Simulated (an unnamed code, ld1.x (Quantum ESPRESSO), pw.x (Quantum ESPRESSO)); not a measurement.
# B (Z = 5): does the TM potential hold in the solid?

- Element: B (Z = 5)
- Generator: ld1.x (Quantum ESPRESSO) 7.5
- Type: norm-conserving Troullier–Martins (Kleinman–Bylander form)
- Functional: PBEsol
- Relativity: scalar-relativistic
- Frozen core: [He]
- Valence charge: 3
- Reference configuration: 2s2 2p1
- Partial waves: 2p (bound): rc 3.25 bohr; 3d channel at 0.05 Ry: rc 2.50 bohr; 2s (bound): rc 1.00 bohr
- Local potential: the s channel
- Core correction: a·sin(br)/r model core inside 0.75 bohr

Atomic tests: cutoffs needed: 55 Ry and 140 Ry (the cutoffs (Ry, on a coarse ladder) from which the occupation-weighted sum of valence levels, in a spherical-Bessel basis at the reference potential, stays within 10 and 1 mRy of its value at 400 Ry); ghost test: no extra level below or beside the all-electron valence levels (p, d, s, f tested) (spherical-Bessel basis up to 400 Ry, 20 bohr box); configuration tests: 1 of 7 tests not solved or not reliable.

Crystal test: bcc B in pw.x 7.5, no spin, 18³ k-points, Fermi–Dirac smearing 0.01 Ry, cutoffs 170/680 Ry. The reference is all-electron LAPW (unnamed code) with the same functional, mesh and smearing; V0 and B0 come from Birch–Murnaghan fits to the pressures at five volumes. Errors are pseudo minus all-electron; Δ is the rms difference of the E(V) curves that follow from these fits, minima aligned, over ±6 % about the mean V0. Mesh and smearing are coarse, so the numbers serve the comparison and aren't converged zero-temperature values; the lattice is a test structure that the element need not adopt.

All-electron: a0 = 2.298 Å (V0 = 6.07 Å³/atom), B0 = 237.8 GPa.

Task: How far does the potential miss the all-electron equation of state?

Result: mean pressure error (GPa): -33.27. The pressure does not cross zero within the volumes sampled, so no fit is given. The largest radius (3.25 bohr) exceeds half the bond length (1.88 bohr), so the spheres overlap, which is one possible source of error among others. This is a poor potential for the solid. Atomic configuration tests: 1 of 7 tests not solved or not reliable.

| V (Å³/atom) | P all-electron (GPa) | P pseudo (GPa) |
| --- | --- | --- |
| 5.793 | 12.35 | -28.95 |
| 5.946 | 5.20 | -31.55 |
| 6.098 | -1.07 | -33.84 |
| 6.250 | -6.52 | -35.82 |
| 6.403 | -11.24 | -37.48 |

Task: At the middle volume, how do free energy and pressure move when the wave cutoff is lowered (ecutrho kept at four times it)?

Result:

```
cutoff (Ry)  shift of F (meV/atom)  shift of P (GPa)
         76                  +23.4             -1.24
        102                  +17.8             -0.22
        136                   +5.5             -0.65
```

The run at the middle volume (195 k-points, 4 iterations) took about 9.6 s on one core of a shared host (Neoverse-V2, 32 threads, 247 GiB, load 14).
